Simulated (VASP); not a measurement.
Wanted: the native input for a VASP 6.6.1 run.

| Quantity | Value |
| --- | --- |
| Task | single point |
| Functional | HSE06 |
| Potentials or basis | VASP PAW PBE potentials, release 64 (Ge_d, H) |
| Cutoff | 520 eV |
| k mesh | 6 × 6 × 4 |
| Occupations | gaussian, width 0.05 eV |
| Spin | no spin polarisation |
| Grid for exact exchange (PRECFOCK) | Normal |
| Screening parameter | 0.2 1/A |
| Further INCAR settings | ALGO = Normal; EDIFF = 1e-07; NBANDS = 23 |

The system is GeH.

```
CELL_PARAMETERS angstrom
4.07016 0.00000 0.00000
-2.03508 3.52486 0.00000
0.00000 0.00000 5.66001
ATOMIC_POSITIONS crystal
Ge 0.33333 0.66667 0.56480
Ge 0.66667 0.33333 0.43520
H 0.33333 0.66667 0.83863
H 0.66667 0.33333 0.16137
```

Measurements of this composition are mostly on another form, of space group No. 186.

These files were run (other wordings do the same):

POSCAR

```
GeH
1.0
    4.0701620000      0.0000000000      0.0000000000
   -2.0350810000      3.5248640000      0.0000000000
    0.0000000000      0.0000000000      5.6600130000
Ge H
2 2
Direct
    0.3333330000      0.6666670000      0.5648020000
    0.6666670000      0.3333330000      0.4351980000
    0.3333330000      0.6666670000      0.8386330000
    0.6666670000      0.3333330000      0.1613670000
```

INCAR.step1

```
SYSTEM = GeH
  PREC = Accurate
  ENCUT = 520
  EDIFF = 1E-5
  ISMEAR = 0
  SIGMA = 0.05
  LREAL = .FALSE.
  LASPH = .TRUE.
  NELM = 100
  ALGO = Normal
  ISIF = 2
  LWAVE = .TRUE.
  LCHARG = .FALSE.
  NBANDS = 23
  GGA = PE
```

INCAR.step2

```
SYSTEM = GeH
  PREC = Accurate
  ENCUT = 520
  EDIFF = 1E-7
  ISMEAR = 0
  SIGMA = 0.05
  LREAL = .FALSE.
  LASPH = .TRUE.
  NELM = 100
  ALGO = Normal
  ISIF = 2
  LWAVE = .FALSE.
  LCHARG = .FALSE.
  GGA = PE
  LHFCALC = .TRUE.
  HFSCREEN = 0.2
  PRECFOCK = Normal
  NBANDS = 23
  ISTART = 1
```

KPOINTS

```
Automatic mesh
0
G
  6 6 4
  0 0 0
```

Potentials or basis: VASP PAW PBE potentials, release 64 (Ge_d, H).

The run is started by

```bash
$ cat potpaw_PBE.64/Ge_d/POTCAR potpaw_PBE.64/H/POTCAR > POTCAR
$ cp INCAR.step1 INCAR
$ mpirun -np 1 vasp_std > vasp.out
$ cp INCAR.step2 INCAR
$ mpirun -np 1 vasp_std > vasp.out
```

It gave:

```yaml
Pressure: -1.4 GPa
Largest_force: 0.202 eV/Å
Band_gap_on_the_k_mesh: 1.60 eV, direct
```

Caveat: the PAW data sets were made with another functional, which shifts forces and pressure a little.

It took 69 min on 1 thread of Intel(R) Xeon(R) 6975P-C (Granite Rapids), with other jobs on the host, peak memory 0.35 GiB.
